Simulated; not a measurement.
# Strain and the gap of PbHfO3 (cubic perovskite)

PbHfO3 built on the cubic perovskite prototype, relaxed with r2SCAN in a plane-wave code. It is cubic, Pm-3m (No. 221); conventional cell a = 4.132 Å, 14.11 Å³ an atom. Pb is surrounded by 12 O at 2.92 Å; Hf is surrounded by 6 O at 2.07 Å; O is surrounded by 2 Hf at 2.07 Å and 4 Pb at 2.92 Å.

The axes x, y and z are those of this cell:
```
CELL_PARAMETERS angstrom
4.13200 0.00000 0.00000
0.00000 4.13200 0.00000
0.00000 0.00000 4.13200
ATOMIC_POSITIONS crystal
Pb 0.00000 0.00000 0.00000
Hf 0.50000 0.50000 0.50000
O 0.50000 0.50000 0.00000
O 0.50000 0.00000 0.50000
O 0.00000 0.50000 0.50000
```

Unstrained: The HSE06 gap is direct at X: 3.505 eV. Meshes: HSE06 4×4×4. Strains are changes of length per length, and xy shears are angles. After each strain the atoms were relaxed again with r2SCAN within the symmetry that the strain leaves, so tilts or polar shifts that break it weren't tested; points keep the names that they have in the unstrained zone. (Calculated; spin-unpolarised; the phase may be known or hypothetical.)

Changes of the least gap in eV (an overlap counts as a negative gap):

| strain | volume change (%) | space group | HSE06 |
| --- | --- | --- | --- |
| xy shear, engineering strain (angle) +2.0 % | 0.0 | Cmmm | -0.019 |
| epitaxial -1.5 % in the xy plane, free normal strain +0.86 % | -2.1 | P4/mmm | -0.094 |
| isotropic -3.0 % on every length | -8.7 | Pm-3m | -0.018 |
| uniaxial -1.5 % along z | -1.5 | P4/mmm | -0.114 |

Xy shear, engineering strain (angle) +2.0 %. HSE06: the gap goes from 3.505 to 3.486 eV (-0.019 eV); the edges move from X to X → X [(0, 0, 1/2)]; the X points, equivalent before, split by 16 meV, and the conduction bottom lies at those like (0, 0, 1/2); least and direct gap lie within 0.04 eV, so its kind isn't settled.

Epitaxial -1.5 % in the xy plane, free normal strain +0.86 %. HSE06: the gap goes from 3.505 to 3.411 eV (-0.094 eV).

Isotropic -3.0 % on every length. HSE06: the gap goes from 3.505 to 3.487 eV (-0.018 eV). For HSE06, dE_g/d ln V = 0.2 eV over this step.

Uniaxial -1.5 % along z, other directions held. HSE06: the gap goes from 3.505 to 3.391 eV (-0.114 eV).

Spin-orbit coupling is left out; in compounds of Pb, Bi, Tl or Hg it can lower a gap by up to about 1 eV, split its edges or invert the bands.

The meshes of the hybrids are coarse, so their gaps aren't converged to the digits shown.

Run times: 5 timed runs behind this (HSE06 single point; inputs of 5 atoms) needed 1.9 to 3 min of wall time each (median 2.3 min), on 4 threads of Intel Xeon at 2.5 GHz (Skylake/Cascade Lake). Launch command: `dft run input.yaml --threads 4 --pin off --max-ram 4608MiB --backend cpu --events-out ev --progress --plain --runs-dir out`. The hosts were shared, and the program was a development build.
